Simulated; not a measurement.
The calculation used an electronic-structure code, DFT PBE, scalar-relativistic, plane waves, PAW. Settings: cutoff 420 eV, Γ-centred meshes spaced at most about 0.3 Å⁻¹, and about 0.25 Å⁻¹ or finer for metals (2π included), Gaussian smearing. No spin polarisation.

These are static total energies at zero pressure.

Two forms of Y5F were relaxed alike.

1.

```yaml
crystal:
  lattice:
    - [3.66725, 0.00000, 0.00000]
    - [-0.01208, 6.11082, 0.00000]
    - [-0.06553, -0.63368, 30.50284]
  atoms:
    - { symbol: Y, position: [0.24573, 0.56073, 0.76062] }
    - { symbol: Y, position: [0.74621, 0.05182, 0.76704] }
    - { symbol: Y, position: [0.24838, 0.22717, 0.85732] }
    - { symbol: Y, position: [0.74832, 0.72276, 0.85720] }
    - { symbol: Y, position: [0.24568, 0.18474, 0.67683] }
    - { symbol: Y, position: [0.74382, 0.68256, 0.65469] }
    - { symbol: Y, position: [0.75055, 0.42422, 0.04764] }
    - { symbol: Y, position: [0.25047, 0.92520, 0.04793] }
    - { symbol: Y, position: [0.24945, 0.57578, 0.95236] }
    - { symbol: Y, position: [0.74953, 0.07480, 0.95207] }
    - { symbol: Y, position: [0.23996, 0.64414, 0.55355] }
    - { symbol: Y, position: [0.74575, 0.11714, 0.58111] }
    - { symbol: Y, position: [0.76004, 0.35586, 0.44645] }
    - { symbol: Y, position: [0.25425, 0.88287, 0.41889] }
    - { symbol: Y, position: [0.75431, 0.81525, 0.32317] }
    - { symbol: Y, position: [0.25618, 0.31744, 0.34531] }
    - { symbol: Y, position: [0.75427, 0.43927, 0.23938] }
    - { symbol: Y, position: [0.25379, 0.94818, 0.23296] }
    - { symbol: Y, position: [0.75162, 0.77283, 0.14268] }
    - { symbol: Y, position: [0.25168, 0.27724, 0.14280] }
    - { symbol: F, position: [0.24498, 0.62264, 0.47677] }
    - { symbol: F, position: [0.75372, 0.99366, 0.46176] }
    - { symbol: F, position: [0.75502, 0.37736, 0.52323] }
    - { symbol: F, position: [0.24628, 0.00634, 0.53824] }
```

2.

```yaml
crystal:
  lattice:
    - [3.66069, 0.00000, 0.00000]
    - [-1.83035, 3.17025, 0.00000]
    - [0.00000, 0.00000, 29.44987]
  atoms:
    - { symbol: Y, position: [0.66667, 0.33333, 0.74262] }
    - { symbol: Y, position: [0.00000, 0.00000, 0.64634] }
    - { symbol: Y, position: [0.00000, 0.00000, 0.83937] }
    - { symbol: Y, position: [0.33333, 0.66667, 0.45078] }
    - { symbol: Y, position: [0.66667, 0.33333, 0.54922] }
    - { symbol: Y, position: [0.66667, 0.33333, 0.93674] }
    - { symbol: Y, position: [0.33333, 0.66667, 0.06326] }
    - { symbol: Y, position: [0.00000, 0.00000, 0.16063] }
    - { symbol: Y, position: [0.33333, 0.66667, 0.25738] }
    - { symbol: Y, position: [0.00000, 0.00000, 0.35365] }
    - { symbol: F, position: [0.66667, 0.33333, 0.02466] }
    - { symbol: F, position: [0.33333, 0.66667, 0.97534] }
```

Question: Which is lower in energy, and by how much?

Answer: Cell 1 is lower, by 10 meV/atom. Cell 1 has space group P-1 (No. 2), 28.5 Å³/atom and no gap on its mesh; cell 2 has space group P-3m1 (No. 164), 28.5 Å³/atom and no gap. Counting Y atoms around F (those within 1.25 times the shortest such distance or 1.15 times the sum of covalent radii, 1.27 where that leaves under three; a slash parts the counts of unlike sites), cell 1 has F 3/4 and cell 2 has F 4. In cell 1, Y on its first site has 12 Y at 3.40–3.80 Å; Y on its second site is surrounded by 11 Y at 3.42–3.67 Å and 1 Y at 4.06 Å; around F on its first site lie 2 Y at 2.34–2.40 Å, 2 Y at 2.57–2.65 Å, 5 F at 2.75–2.98 Å, 2 F at 3.67 Å, 3 F at 4.24–4.29 Å and 5 Y at 4.33–4.41 Å; 9 more sites not described. In cell 2, Y on its first site is surrounded by 12 Y at 3.54–3.66 Å; Y on its second site is surrounded by 12 Y at 3.54–3.66 Å; F has 3 Y at 2.40 Å, 3 F at 2.56 Å and 1 Y at 2.59 Å; 3 more sites not described. Origin: cell 1, invented, then shaken at random and relaxed again; cell 2, invented.

For metals, differences of a few meV/atom aren't resolved. Cells relaxed within their symmetry can be saddle points.
